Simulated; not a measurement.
Input

```yaml
crystal:
  lattice:
    - [2.520472794, 0.0, 0.0]
    - [-1.260236397, 2.1827934692, 0.0]
    - [0.0, 0.0, 8.9520916914]
  atoms:
    - { symbol: Cr, position: [0.0, 0.0, 1.0] }
    - { symbol: Cr, position: [1.0, 1.0, 0.5] }
    - { symbol: Cr, position: [0.3333333333, 0.6666666667, 0.25] }
    - { symbol: Cr, position: [0.6666666667, 0.3333333333, 0.75] }
hamiltonian:
  xc: blyp
  pseudopotentials:
    kind: paw
    paw:
      Cr: "pseudopotentials/Cr.paw"
basis:
  ecutwfc: 420
  fft_grid_basis: typed
kpoints:
  mp_grid: { grid: [19, 19, 5], shift: [0, 0, 0] }
magnetization:
  spin_polarized: false
scf:
  occupations: { method: fermi_dirac, width: 0.1 }
```

Output

```
Engine: dft, aarch64-unknown-linux-gnu
Pseudopotentials: kind: paw
Pseudopotential: Cr, paw, valence charge 14, recommended cutoff 420 eV (normal) 
Functional definition: BLYP
  parameter beta = 0.0042
  parameter a = 0.04918
  parameter b = 0.132
  parameter c = 0.2533
  parameter d = 0.349
  exchange = b88_x(beta = beta)
  correlation = lyp_c(a = a, b = b, c = c, d = d)
Crystal: 4 atoms, lattice volume = 49.251 Å³
Basis set: ecut = 420 eV, 983 PW (Γ), exchange–correlation on 36×36×120 points (8 copies of the dense FFT grid, shifted against one another)
Bands: 34, of which v1, the nominal top of the filled ones, is band 28 counted from 1 (27 counted from 0)
Symmetry: 24 space group operations
Space group: P63/mmc (ITA 194), of the structure as read, at distance tolerance 3.7e-5 Å
k-points: 120 of 1805
Non-local potential: Cr, projectors of the file, l = 0: 3, l = 1: 2, l = 2: 3, l = 3: 1
PAW form: soft (Blöchl's): semilocal exchange-correlation on the pseudo side does not see the compensation charge
PAW frozen core: Cr, regenerated for the run's functional, and the local potential with it (the file was generated under x = pbe(κ = 0.804, μ = 0.2195149727645171), c = pbe(β = 0.06672455060314922))
PAW one-centre angular grid: Cr, 590 points (default); XC on 64 Gauss nodes
Initial density: superposition of atomic densities (neutral atoms: chi_scale 0, normalization atom), corrected by the library's trained network
Initial wavefunctions: pseudopotential atomic-orbital guess
Functional: x = b88, c = lyp
SCF iter   1: F=—  HF=-13537.058621 eV  |F-HF|=—  |Δ(HF+E_count)|=         —  Δρ=3.16e-2  dr2=4.17e-1  ethr=1.77e-3  ⟨swp⟩=4.4  Hψ=25896  notcnv=0
automatic band count: the SCF goes on with 40 bands, as 34 were too few: the levels above may hold too much charge
SCF iter   2: F=—  HF=-13536.980408 eV  |F-HF|=—  |Δ(HF+E_count)|=   7.82e-2  Δρ=1.43e-2  dr2=9.45e-2  ethr=7.44e-4  ⟨swp⟩=2.0  Hψ=6793  notcnv=0
SCF iter   3: F=—  HF=-13536.959472 eV  |F-HF|=—  |Δ(HF+E_count)|=   2.09e-2  Δρ=1.97e-3  dr2=1.77e-3  ethr=1.69e-4  ⟨swp⟩=2.0  Hψ=7163  notcnv=0
SCF iter   4: F=—  HF=-13536.959323 eV  |F-HF|=—  |Δ(HF+E_count)|=   1.49e-4  Δρ=3.39e-4  dr2=3.42e-5  ethr=3.16e-6  ⟨swp⟩=2.0  Hψ=6160  notcnv=0
SCF iter   5: F=—  HF=-13536.959349 eV  |F-HF|=—  |Δ(HF+E_count)|=   2.67e-5  Δρ=1.63e-4  dr2=8.16e-6  ethr=6.11e-8  ⟨swp⟩=2.4  Hψ=8470  notcnv=0
SCF iter   6: F=—  HF=-13536.959348 eV  |F-HF|=—  |Δ(HF+E_count)|=   1.07e-6  Δρ=3.51e-5  dr2=3.98e-7  ethr=1.46e-8  ⟨swp⟩=2.9  Hψ=9215  notcnv=0
SCF iter   7: F=-13536.959348 eV  HF=-13536.959348 eV  |F-HF|=5.25e-9  |Δ(HF+E_count)|=   1.33e-7  Δρ=5.63e-6  dr2=1.21e-8  ethr=1.79e-10  ⟨swp⟩=2.4  Hψ=8871  notcnv=0
SCF 1 converged in 7 iterations: F = -13536.959348 eV  dr2 = 1.21e-8
SCF converged after 7 iterations
Free energy (F): -13536.959348 eV
Harris-Foulkes:  -13536.959348 eV  (|F-HF|=5.25e-9)
Internal energy: -13536.738415 eV  (E = F + TS)
E sigma→0 (E₀):  -13536.848882 eV
Entropy (-TS):   -0.220933 eV (-55.233 meV/atom)
Fermi energy:    18.349501 eV
--- Per-component energies (eV) ---
  E_band       = -615.349698
  E_kinetic    = 1373.271386
  E_local      = -4964.947003  (includes V_loc(G=0)·N_el)
  E_nonlocal   = 317.113459
  E_hartree    = 2159.325245
  E_xc         = -551.060863
  E_vxc        = -701.162259  (∫ρ·V_xc dr)
  E_paw        = -4817.817424  (= ΣΔE_a)
  E_vpaw       = -958.268215  (= ΣTr[D̂ρ^β])
  E_aug_tail   = 0.001495  (compensation charges beyond the density's cutoff)
  E_ewald      = -7052.683872
  E_core_change = 0.059161  (= ΣΔE_core)
  E_smearing   = -0.220933  (= −TS)
  E_closure    = -0.000000  (closes the sum)
  Σ components = -13536.959348   (vs F -13536.959348, Δ=0.00e0)
```

Timing: the run behind this (4 atoms in its input) took 5 s on 2 threads of Arm Neoverse V1. The host was shared, so the time is rough. The program was a development build.
